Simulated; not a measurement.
**ZrS (rocksalt structure)**

Level of theory: DFT, PBE, scalar-relativistic, no spin polarisation; plane waves to 420 eV with PAW datasets, Γ-centred 12×12×12 mesh, 0.05 eV Gaussian smearing. The datasets are the program's generated set soft_2.

```
Zr S
1.0
     0.00000    2.61341    2.61341
     2.61341    0.00000    2.61341
     2.61341    2.61341    0.00000
Zr S
1 1
Direct
  0.50000 0.50000 0.50000
  0.00000 0.00000 0.00000
```

The compound is reported in the structure type of the start.

The cell above was scaled in volume, its shape and atoms being fixed by the lattice's symmetry. Energies are counted from the cell above.

Cell and atoms are those of this level's equilibrium.

```tsv
V (Å³/atom)	ΔE (meV/atom)	P from the stress (GPa)
16.868	24.87	8.58
17.135	12.76	5.98
17.492	3.05	2.83
17.849	0.00	0.00
18.206	2.92	-2.53
18.563	11.17	-4.80
19.099	32.37	-7.76
19.634	62.68	-10.26
```

Problem. Do the energies and the pressures agree? Compare −ΔE/ΔV between neighbouring points (1 meV/Å³ = 0.1602 GPa) with the mean of their pressures.

Solution. 
```csv
interval (Å³/atom),−ΔE/ΔV (GPa),mean P (GPa)
16.87 to 17.14,7.2,7.3
17.14 to 17.49,4.4,4.4
17.49 to 17.85,1.4,1.4
17.85 to 18.21,-1.3,-1.3
18.21 to 18.56,-3.7,-3.7
18.56 to 19.10,-6.3,-6.3
19.10 to 19.63,-9.1,-9.0
```
They differ by 0.06 GPa at most.

Problem. What do the two routes give for V0, B0 and B0′?

Solution. A third-order Birch–Murnaghan fit of the energies: V0 = 17.85 Å³/atom, B0 = 134 GPa, B0′ = 4.5. A polynomial of P in ln V, with B = −dP/d ln V at P = 0: V0 = 17.85 Å³/atom, B0 = 134 GPa, B0′ = 4.5.

B0·V0 = 133.7 GPa × 17.85 Å³ = 14.90 eV/atom sets the scale: near the minimum ΔE ≈ ½ B0 V0 x², with x = V/V0 − 1, and a pressure of 1.3 GPa squeezes the volume by about 1 %. At the ends of the curve: x = −5.5 % predicts 22.4 meV/atom and the run gives 24.9; x = +10.0 % predicts 74.7 meV/atom and the run gives 62.7. The lopsidedness is anharmonic: atoms resist being pushed together more than being pulled apart. The run is a metal.

The energies and stresses describe the same smooth equation of state, so the bulk modulus of 134 GPa is numerically well determined within this model. That agreement tests internal consistency, not the accuracy of the functional.

The stiffness probably reflects ionic attraction combined with covalent overlap between Zr 4d and S 3p states. In a simple ionic count, Zr(II) keeps two d electrons, which partly fill the d-derived bands and account naturally for the metallic state. Under compression, the overlap of closed shells and the kinetic energy of the confined electrons rise steeply. Under expansion, the repulsion fades and the bonding overlap weakens, so the restoring pressure grows ever more slowly. This is why the harmonic estimate is too low on the compressed side and too high on the expanded side.

Because only the volume of an ideal, fully occupied lattice was varied, the curve establishes a minimum against uniform scaling, but not stability against shear, phonon distortions, vacancy formation or competing structures.

Timing: 8 of the runs behind this (PBE single point; inputs of 2 atoms) took 0.82 to 5.4 s of wall time each (median 0.93 s), on 4 threads of Arm Neoverse V1. Launch command: `dft run input.yaml --threads 4 --pin off --max-ram 7168MiB --backend cpu --events-out ev --progress --plain --runs-dir out`. The hosts were shared, so the times are rough. The program was a development build.
